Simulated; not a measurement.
**MgZnO2: a single-point run**

Aim: a sound single-point run of MgZnO2. The structure is shown as the input types it. The cell is built on a prototype (ordering on zincblende) and needn't be the phase found in nature.

Program: an electronic-structure code. Level of theory: density functional or hybrid calculation with the settings of its input, plane waves (as first typed). These are calculated values, not measurements.

## Step 1: Starting point

The structure is trigonal, space group R3m (No. 160). Conventional cell: a = 3.228 Å, b = 3.228 Å, c = 15.709 Å, α = 90.00°, β = 90.00°, γ = 120.00°. Mg (site symmetry 3m) has 4 O at 1.96 to 1.97 Å as nearest neighbours. Zn (site symmetry 3m) is surrounded by 4 O at 1.97 to 1.98 Å. O (site symmetry 3m) has 3 Mg at 1.96 Å and 1 Zn at 1.97 Å as nearest neighbours. O (site symmetry 3m) has 1 Mg at 1.97 Å and 3 Zn at 1.98 Å as nearest neighbours.

Coordinates:

```cif
data_structure
_symmetry_space_group_name_H-M 'R3m:H'
_symmetry_Int_Tables_number 160
_cell_length_a 3.2275
_cell_length_b 3.2275
_cell_length_c 15.7092
_cell_angle_alpha 90.000
_cell_angle_beta 90.000
_cell_angle_gamma 120.000
_cell_volume 141.72
loop_
_atom_site_label
_atom_site_type_symbol
_atom_site_symmetry_multiplicity
_atom_site_Wyckoff_symbol
_atom_site_fract_x
_atom_site_fract_y
_atom_site_fract_z
_atom_site_occupancy
Mg1 Mg 3 a 0.66667 0.33333 0.33209 1
Zn1 Zn 3 a 0.33333 0.66667 0.16745 1
O1 O 3 a 0.33333 0.66667 0.29283 1
O2 O 3 a 0.00000 0.00000 0.12430 1
```

## Step 2: Running it

input.yaml reads:

```yaml
crystal:
  lattice:
    - [1.6137571176, 0.9317031063, 5.2363915757]
    - [-1.6137571176, 0.9317031063, 5.2363915757]
    - [0.0, -1.8634062125, 5.2363915757]
  atoms:
    - { symbol: Mg, position: [1.0012440451, 0.0012440451, 0.0012440451] }
    - { symbol: Zn, position: [0.4992153593, 0.4992153593, 0.4992153593] }
    - { symbol: O, position: [0.3738385717, 0.3738385717, 0.3738385717] }
    - { symbol: O, position: [0.8757020238, 0.8757020238, 0.8757020238] }
kpoints:
  mp_grid: { grid: [2, 4, 6] }
hamiltonian:
  xc: r2scan
scf:
  occupations: { method: fixed }
  n_extra_bands: 5
output:
  forces: true
  stress: true
  eigenvalues: true
```

Command:

```
> dft run input.yaml --threads 4 --pin off --max-ram 3686MiB --backend cpu --events-out ev --progress --plain --runs-dir out
```

What happens when this is run?

This run ends as converged, with warnings (symmetry narrowed by mesh). Its log warns: «crystal.symmetry: narrowed to the stabiliser of the k-point mesh — unitary ops 6 → 1; excluded 5 operations that carry a point of the 2×4×6 mesh (shift [0, 0 ...»

The suspect setting: kpoints.mp_grid.grid is [2, 4, 6]. Unequal divisions along equivalent axes break the crystal's symmetry in the sampling.

To check: set kpoints.mp_grid.grid to [6, 6, 6].

Time and hardware: of two timed runs behind this (inputs of 4 atoms), the shorter took 3.2 s of wall time and the longer 3.4 s, on 4 threads of Arm Neoverse V1. Of these: r2SCAN single point, 3.4 s. The hosts were shared with other jobs. The program was a development build.
